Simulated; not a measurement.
**Notes on CsBe₂H₆**

```xyz
9
Lattice="5.2742 0.0063 -0.0135 0.0074 6.1309 0.0009 -2.5242 -0.0018 7.7374" Properties=species:S:1:pos:R:3 pbc="T T T"
H     3.1480    1.4896    4.9048
H    -0.5336    4.6268    2.7534
Cs    3.7215    1.5162    1.8404
H     1.7177    2.7393    6.6691
H     1.2666    6.0860    1.3105
H     1.1778    3.3858    1.3560
H     1.5140    0.4517    6.4581
Be    2.1632    1.7099    5.8102
Be    0.7430    4.6466    1.7549
```

Method: PBE, no spin polarisation; PAW, plane waves to 420 eV, 4×3×3 (shifted by 0, 0, 0.5 steps) mesh, fermi-dirac occupations (width 0.0241 eV), atoms fixed. The cell carries a charge of -1 e on a uniform background.

Electronic structure: The gap on the k mesh is 2.42 eV; the mesh may miss the band edges, so the true gap of this level can be smaller.
Forces: The largest is on Be8: 2.23 eV/Å, components (-0.83, -1.17, 1.71). It makes 134° with the line to a nearest neighbour, H1 at 1.36 Å.
Charges: Bader charges in e: Cs +0.81, Be +1.58, H -0.85 to -0.81. In the mean Be gives up most and H takes most.

Origin: a cell with a point defect, so it need not be a known compound. Caveats: the exchange-correlation potential is rough where the density is thin; an odd or shifted mesh can miss the band edges, so this level's true gap may be smaller; atoms or cell far from equilibrium; charged cell with a uniform background.

The run behind this (9 atoms in its input) took 3 min of wall time on one thread (processor not recorded). The program was a development build.
